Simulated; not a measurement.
## CaSe: stable or not

The cell was relaxed from a distorted copy of a database structure.

Level of theory: DFT PBE, scalar-relativistic, plane waves, PAW. Settings of the last relaxation (2-atom cell): 420 eV, 8×8×8 k points, Gaussian smearing of 0.02 eV, no spin polarisation.

```
Ca Se
1.0
     0.00000    2.97869    2.97869
     2.97869    0.00000    2.97869
     2.97869    2.97869    0.00000
Ca Se
1 1
Direct
  0.50000 0.50000 0.50000
  0.00000 0.00000 0.00000
```

The zero of energy is the elements' standard structures at the same level; no fitted shifts are applied.

Question: These tests were run: energy against the elements; random kick, then relaxation without symmetry; phonons on a 4×4×4 q mesh; elastic tensor. What do they show?

Answer:

| test | result |
| --- | --- |
| energy against the elements | −2.031 eV/atom |
| random kick, then relaxation without symmetry | returns |
| phonons on a 4×4×4 q mesh | no imaginary mode on the mesh |
| elastic tensor | least eigenvalue 27 GPa |

It fails none of these tests. Competing phases weren't compared here.

The reference form of Se is held partly by dispersion forces, which this level lacks. The kick test ran on a coarse mesh. The run for the phonons used an 8×8×8 k mesh. The run for the elastic tensor used an 8×8×8 k mesh.

Wall time of the runs, where recorded: PBE cell relaxation (3 runs, 2 to 4 atoms), 4.8 s to 2 min each; PBE single point (4 atoms), 21 s; PBE elastic-constant run (2 atoms), 32 s; PBE phonon run, 15 min. They ran on one thread of Intel Xeon at 2.5 GHz (Skylake/Cascade Lake). Each time covers all that its run computed. The hosts were shared, and the program was a development build.
